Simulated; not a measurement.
**Structures of TaV$_{3}$: which is lowest?**

Plane-wave DFT with scalar-relativistic PAW potentials, cutoff 420 eV, Γ-centred meshes chosen by cell and gap, Gaussian smearing with energies taken to zero width. Every cell was relaxed (cell and atoms) in a run of its own, within the symmetry of its start. Functional: PBE.

Relaxed structures (starts from databases or built by putting these elements on another compound's sites):
A. P6_3/mmc, 8 atoms in the computed cell, a = 5.415 Å, c = 4.771 Å; sites (symmetry × multiplicity) Ta -6m2 × 2, V mm2 × 6; start: built
B. Pm-3n, 8 atoms in the computed cell, a = 4.943 Å; sites (symmetry × multiplicity) Ta m-3. × 2, V -4m.2 × 6; start: built

Question: Rank them by energy. Could pressure change the order?

Answer:
```csv
structure,group,E − E(lowest) (meV/atom),V (Å³/atom),gap on mesh (eV)
B,Pm-3n,0.0,15.10,0.00
A,P6_3/mmc,169,15.15,0.00
```

B is lowest, 169 meV/atom under A. The lowest is also the densest of these, so pressure wouldn't bring one of the others in at first order. Other structures may lie lower than all of these, and vibrations aren't counted.

Spin-orbit coupling is left out, which matters for the bands of heavy elements.

Of two timed runs behind this (PBE cell relaxation; inputs of 8 atoms), the shorter needed 53 s of wall time and the longer 4.2 min, on one thread of Arm Neoverse V2 or Intel Xeon Platinum 8375C (Ice Lake). The hosts were shared, so the times are rough. The program was a development build.
